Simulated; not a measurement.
Molecular dynamics on a 2×2×1 supercell (16 atoms) of LuAlAs2 (ordering on rocksalt), relaxed with r2SCAN. Forces come from r2SCAN: constant energy and volume (NVE), velocities drawn at 100 K, steps of 1.5 fs. Classical nuclei, no spin polarisation; a few dozen steps show the first response, not equilibrium. The structure comes from a prototype and may be hypothetical.

```yaml
crystal:
  lattice:
    - [7.7654874825, 0.0, 0.0]
    - [0.0, 7.7654874825, 0.0]
    - [0.0, 0.0, 5.6197689247]
  atoms:
    - { symbol: Al, position: [0.0, 0.0, 0.0] }
    - { symbol: As, position: [0.0, 0.0, 0.5] }
    - { symbol: Lu, position: [0.25, 0.25, 0.5] }
    - { symbol: As, position: [0.25, 0.25, 0.0] }
    - { symbol: Al, position: [0.0, 0.5, 0.0] }
    - { symbol: As, position: [0.0, 0.5, 0.5] }
    - { symbol: Lu, position: [0.25, 0.75, 0.5] }
    - { symbol: As, position: [0.25, 0.75, 0.0] }
    - { symbol: Al, position: [0.5, 0.0, 0.0] }
    - { symbol: As, position: [0.5, 0.0, 0.5] }
    - { symbol: Lu, position: [0.75, 0.25, 0.5] }
    - { symbol: As, position: [0.75, 0.25, 0.0] }
    - { symbol: Al, position: [0.5, 0.5, 0.0] }
    - { symbol: As, position: [0.5, 0.5, 0.5] }
    - { symbol: Lu, position: [0.75, 0.75, 0.5] }
    - { symbol: As, position: [0.75, 0.75, 0.0] }
kpoints:
  mp_grid: { grid: [2, 2, 2] }
hamiltonian:
  xc: r2scan
scf:
  occupations: { method: fermi_dirac, width: 0.02 }
md:
  ensemble: nve
  temperature: 100
  timestep: 1.5
  n_steps: 20
  initial_velocities: maxwell_boltzmann
  seed: 2487
```

Run as `dft run input.yaml --threads 4 --pin off --max-ram 3686MiB --backend cpu --events-out ev --progress --plain --runs-dir out`. Wall time 3.8 min on 4 threads of Arm Neoverse V2 (shared host), load about 1.0 per core; peak host memory 2.3 GiB.

Question: How do temperature and energy develop?

Answer: The temperature goes from 100 K to 70 K in 30 fs. The atoms start on their lattice sites with kinetic energy alone, so much of it first passes into potential energy. The conserved energy stays within 0.00 meV an atom. By the last step the atoms have moved 0.05 Å in the root mean square, the drift of the whole cell taken out, 0.08 Å at most.
```tsv
step	t (fs)	T (K)	free energy F from step 0 (meV/atom)	kinetic energy (meV/atom)	largest force (eV/Å)
0	0	100	0.0	12.1	0.00
1	1.5	100	0.0	12.1	0.03
2	3	100	0.1	12.1	0.05
3	4.5	99	0.1	12.0	0.08
4	6	98	0.2	11.9	0.10
5	7.5	97	0.3	11.8	0.13
6	9	96	0.5	11.6	0.15
7	10.5	95	0.6	11.5	0.17
8	12	93	0.8	11.3	0.20
9	13.5	92	1.0	11.1	0.22
10	15	90	1.2	10.9	0.24
11	16.5	88	1.5	10.6	0.26
12	18	86	1.7	10.4	0.28
13	19.5	84	2.0	10.2	0.30
14	21	82	2.2	9.9	0.32
15	22.5	80	2.5	9.6	0.34
16	24	77	2.7	9.4	0.35
17	25.5	75	3.0	9.1	0.37
18	27	73	3.2	8.9	0.38
19	28.5	72	3.5	8.7	0.39
20	30	70	3.7	8.4	0.41
```

Positions (Å) and forces (eV/Å) at step 20:
```
Al  -0.018   0.048  -0.002     0.180  -0.076   0.012
As  -0.022  -0.003   2.817     0.248   0.030   0.068
Lu   1.930   1.904   2.788    -0.070   0.245   0.071
As   1.955   1.949  -0.008    -0.013   0.033  -0.052
Al  -0.019   3.877  -0.074     0.161   0.089  -0.034
As   0.009   3.897   2.817    -0.148  -0.190   0.087
Lu   1.957   5.776   2.789     0.016   0.267  -0.064
As   1.905   5.838  -0.029    -0.032   0.062   0.134
Al   3.914   0.030   0.083    -0.127  -0.055   0.019
As   3.868   0.031   2.804     0.111  -0.383  -0.018
Lu   5.809   1.939   2.817     0.206  -0.027   0.298
As   5.846   1.984   0.056     0.041  -0.002  -0.403
Al   3.960   3.899   0.036    -0.168   0.065  -0.011
As   3.910   3.881   2.859    -0.259   0.027  -0.030
Lu   5.835   5.838   2.793    -0.130  -0.128   0.305
As   5.799   5.859   0.033    -0.016   0.042  -0.380
```
